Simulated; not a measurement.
Theory: DFT PBE, scalar-relativistic, plane waves, PAW. All cells share a 420 eV cutoff and Γ-centred k meshes spaced at most about 0.3 Å⁻¹ (about 0.25 or finer for metals, 2π included). No spin polarisation.

Each guess is relaxed in cell and atoms at zero pressure, on a coarse mesh first where it starts far from rest and then on a converged one. The steps can't lower the symmetry of the start, but it can rise. Energies are static (0 K, no zero-point motion).

Two unrelaxed guesses for ScBSbP3:

Guess 1.

```
Sc B Sb P
1.0
     4.68252    0.00000    0.00000
     0.00000    4.68252    0.00000
     0.00000    0.00000    5.21161
Sc B Sb P
1 1 1 3
Cartesian
  0.0000 0.0000 2.6058
  2.3413 2.3413 0.0000
  0.0000 0.0000 0.0000
  2.3413 0.0000 2.6058
  0.0000 2.3413 2.6058
  2.3413 2.3413 2.6058
```

Guess 2.

```
Sc B Sb P
1.0
     4.00744    0.00000    0.00000
    -2.00372    3.47054    0.00000
     0.00000    0.00000    9.97550
Sc B Sb P
1 1 1 3
Direct
  0.33333 0.66667 0.17826
  0.00000 0.00000 0.57162
  0.66667 0.33333 0.80636
  0.00000 0.00000 0.29275
  0.00000 0.00000 0.76618
  0.33333 0.66667 0.76063
```

Task: Which guess leads to the lower structure, and by how much?

Result: Guess 2 ends lower, by 0.76 eV/atom. Guess 1: P4/mmm at 19.0 Å³/atom → P4/mmm at 22.1 Å³/atom; Guess 2: P3m1 at 23.1 Å³/atom → P3m1 at 21.7 Å³/atom. The shortest distance is 2.49 Å (Sc–P and P–P) in the end of guess 1 and 1.77 Å (B–P) in the end of guess 2. End of guess 1. Conventional cell: a = 4.984 Å, c = 5.342 Å. Sc has 4 P at 2.49 Å and 2 Sb at 2.67 Å; around B lie 2 P at 2.67 Å; Sb is surrounded by 2 Sc at 2.67 Å; P on a site of symmetry mmm is surrounded by 2 P at 2.49 Å and 2 Sc at 2.49 Å; 1 more site not described. End of guess 2. Conventional cell: a = 3.985 Å, c = 9.469 Å. Sc has 3 P at 2.61 Å and 3 Sb at 3.05 Å; B has 2 P at 1.77–1.79 Å; around Sb lie 3 P at 2.79 Å and 3 Sc at 3.05 Å; P on its first site has 1 B at 1.79 Å and 3 Sc at 2.61 Å; 2 more sites not described.

Ends held by symmetry can be saddle points. Even the lowest of the cells shown lies +0.04 eV/atom against the elements. These runs have no spin–orbit coupling, which can matter for Sb. Some candidate types were left out of the draw beforehand, so a known form may be missing.
